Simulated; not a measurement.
# Polymorphs of Si₅Te

All numbers below come from DFT PBE, scalar-relativistic, plane waves, PAW. Settings: cutoff 420 eV, Γ-centred meshes spaced at most about 0.3 Å⁻¹, and about 0.25 Å⁻¹ or finer for metals (2π included), Gaussian smearing. No spin polarisation.

Energies over the elements count from the elements' standard structures at the same level, with no fitted energy shifts.

All energies are static (0 K, no zero-point motion). Only the structures computed here compete, so a lower one can exist. The k mesh leaves some 4 meV/atom of noise in the energy of each metallic cell. Spin–orbit coupling, which can matter for Te, is left out. The reference form of Te is held partly by dispersion forces, which this level lacks.

Invented guesses were relaxed alike, and ends that match in structure were merged. ΔE counts from the first row. Coordination counts Si atoms around Te (those within 1.25 times the shortest such distance or 1.15 times the sum of covalent radii, 1.27 where that leaves under three; a plus sign parts nearer from farther groups; the shortest distance is added where it exceeds 1.18 times the sum of covalent radii). The ends were matched against large subsets of the Crystallography Open Database and the Materials Project, so a missing match doesn't prove that a structure is unreported.

| # | reached from | type and space group | atoms | Å³/atom | coordination | ΔE (meV/atom) | gap on mesh (eV) | in databases |
| --- | --- | --- | --- | --- | --- | --- | --- | --- |
| 1 | Mg5Ag type (P-62m) | P-62m (No. 189) | 6 | 18.3 | Te 6+6 | 0 | 0.00 | no match |
| 2 | random cell | P4/mmm (No. 123) | 6 | 18.8 | Te 8 from 3.1 Å | 41 | 0.00 | no match |
| 3 | Hf5Pb type (P4/mmm) | P4/mmm (No. 123) | 6 | 18.1 | Te 10 from 3.4 Å | 43 | 0.00 | no match |
| 4 | TbCu5 type (P6/mmm) | CaCu5, P6/mmm (No. 191) | 6 | 17.7 | Te 6+12 from 3.0 Å | 163 | 0.00 | no match |
| 5 | ZrNi5 type (F-43m) | F-43m (No. 216) | 6 | 17.5 | Te 16 from 3.1 Å | 238 | 0.00 | no match |
| 6 | random cell | P6/mmm (No. 191) | 6 | 25.6 | Te 6+18 from 4.1 Å | 320 | 0.00 | no match |

The lowest: Space group P-62m (No. 189), hexagonal, a = 6.112 Å, c = 3.390 Å. Around Si on a site of symmetry -6 lie 6 Si at 2.54 Å, 5 Si at 3.39–3.53 Å and 3 Te at 3.53 Å; around Si on a site of symmetry m2m lie 4 Si at 2.54 Å and 2 Te at 2.92 Å; Te has 6 Si at 2.92 Å, 2 Te at 3.39 Å and 6 Si at 3.53 Å. Its energy over the elements is +0.43 eV/atom. The separate elements lie lower, so it is unstable against them. An observed structure of this formula, if there is one, may be missing.

```cif
data_structure
_symmetry_space_group_name_H-M 'P-62m'
_symmetry_Int_Tables_number 189
_cell_length_a 6.1117
_cell_length_b 6.1117
_cell_length_c 3.3896
_cell_angle_alpha 90.000
_cell_angle_beta 90.000
_cell_angle_gamma 120.000
_cell_volume 109.65
loop_
_atom_site_label
_atom_site_type_symbol
_atom_site_symmetry_multiplicity
_atom_site_Wyckoff_symbol
_atom_site_fract_x
_atom_site_fract_y
_atom_site_fract_z
_atom_site_occupancy
Si1 Si 2 c 0.66667 0.33333 0.00000 1
Si2 Si 3 g 0.38839 0.00000 0.50000 1
Te1 Te 1 a 0.00000 0.00000 0.00000 1
```

The second: Space group P4/mmm (No. 123), tetragonal, a = 3.550 Å, c = 8.944 Å. Si on a site of symmetry 2mm is surrounded by 6 Si at 2.51–2.62 Å and 2 Te at 3.10 Å; Si on a site of symmetry 4/mmm has 8 Si at 2.62 Å; Te has 8 Si at 3.10 Å and 4 Te at 3.55 Å. Counting Si atoms around Te, the first has Te 6+6 and the second has Te 8 from 3.1 Å. The first holds Si–Si bonds in all directions (shortest 2.54 Å); the second holds Si–Si nets (shortest 2.51 Å). Cells relaxed within their symmetry can be saddle points.

```
Si Te
1.0
     3.55034    0.00000    0.00000
     0.00000    3.55034    0.00000
     0.00000    0.00000    8.94387
Si Te
5 1
Direct
  0.00000 0.50000 0.71604
  0.50000 0.00000 0.71604
  0.00000 0.50000 0.28396
  0.50000 0.00000 0.28396
  0.50000 0.50000 0.50000
  0.00000 0.00000 0.00000
```

Some types were kept out of the candidates beforehand, so the set may lack a known form.
